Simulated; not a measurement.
**Phonon-limited resistivity of LaZn — the program, plane waves and PAW**

Space group Pm-3m (No. 221), 2 atoms in the cell of the first input below: a = 3.762 Å, b = 3.762 Å, c = 3.762 Å, α = 90.00°, β = 90.00°, γ = 90.00°.

The cell was built from a prototype of a structure type listed for this compound, relaxed without spin–orbit coupling to zero pressure (pressure 0.0 GPa with this functional, without spin–orbit coupling). Functional: PBE.

Input:

```yaml
crystal:
  lattice:
    - [3.7624591579, 0.0, 0.0]
    - [0.0, 3.7624591579, 0.0]
    - [0.0, 0.0, 3.7624591579]
  atoms:
    - { symbol: La, position: [0.0, 0.0, 0.0] }
    - { symbol: Zn, position: [0.5, 0.5, 0.5] }
basis:
  ecutwfc: 420
  ecutrho_ratio: 4
kpoints:
  mp_grid: { grid: [10, 10, 10] }
hamiltonian:
  xc: pbe
scf:
  occupations: { method: methfessel_paxton, width: 0.2 }
output: {}
phonons:
  supercell: [2, 2, 2]
  qpath:
    path:
      - [[0.0, 0.0, 0.0], [0.0, 0.5, 0.0], [0.5, 0.5, 0.0], [0.0, 0.0, 0.0], [0.5, 0.5, 0.5], [0.0, 0.5, 0.0]]
      - [[0.5, 0.5, 0.5], [0.5, 0.5, 0.0]]
    npoints: 6
  electrical_resistivity: { mesh: [20, 20, 20], temperatures: [50, 100, 200, 300, 500] }
  superconductivity: { mesh: [20, 20, 20], eliashberg_equations: false }
```

```bash
dft run input.yaml --threads 8 --pin off --max-ram 15360MiB --backend cpu --events-out ev --progress --plain --runs-dir out
```

Time: 58 s on 8 threads of Arm Neoverse V2, on a shared host, peak memory 2.5 GiB.

λ_tr,xx from the finest mesh down: 0.816, 0.774, 0.846. The next coarser mesh moves the resistivity at 300 K by 5 % along the axis that moves most.

The run gives λ_tr,xx = 0.816 and a Drude plasma energy ħω_p,xx = 4.68 eV.

Q: Estimate the resistivity along x at 300 K from the high-temperature formula.

A: ħ/τ = 2π λ_tr k_B T = 0.1325 eV and ρ = 1/(ε0 ω_p² τ) = 44.98 μΩ cm. The Boltzmann solution gives 42.39 μΩ cm, so the estimate is 6 % high; λ_tr itself still moves by 5 % between the two finest meshes.

| T (K) | ρ_xx (μΩ cm) | ρ_zz (μΩ cm) | formula, xx | R_H, field along x, y or z (10⁻¹¹ m³/C) |
| --- | --- | --- | --- | --- |
| 50 | 4.54 | 4.54 | 7.50 | -40.4 |
| 100 | 12.59 | 12.59 | 14.99 | -34.2 |
| 200 | 27.66 | 27.66 | 29.99 | -32.4 |
| 300 | 42.39 | 42.39 | 44.98 | -31.6 |
| 500 | 71.64 | 71.64 | 74.96 | -30.2 |

At 300 K the next coarser mesh moves R_H by up to 13 %.

At 50 K the solution is 0.61 times the linear formula, and at 500 K 0.96 times. The formula is meant for temperatures above the phonon energies and for bands that vary little within k_B T.

Caveats: no spin-orbit coupling, which matters for these elements; not converged in the fine mesh; small supercell, couplings not converged in it.

The resistivity behaves as expected for a metal limited by phonon scattering. At low temperature the higher-energy modes freeze out and small-angle scattering relaxes the current inefficiently, so the Boltzmann result falls well below the linear formula. On warming, the mode populations become classical and the two converge. The absolute gap nevertheless widens again between 300 and 500 K, whereas a purely quantum correction to the phonon populations would keep shrinking. This suggests a further contribution from scattering rates that differ across the Fermi surface, or from band structure varying within the thermal window.

The negative Hall coefficient indicates a predominantly electron-like response, but in a metal that may have several Fermi-surface sheets it isn't a direct carrier count. Its weakening on heating would fit scattering that becomes more uniform over the Fermi surface, although the change above 100 K is too small to establish this. Measured resistivities would also include a defect contribution, which matters most at the cold end.
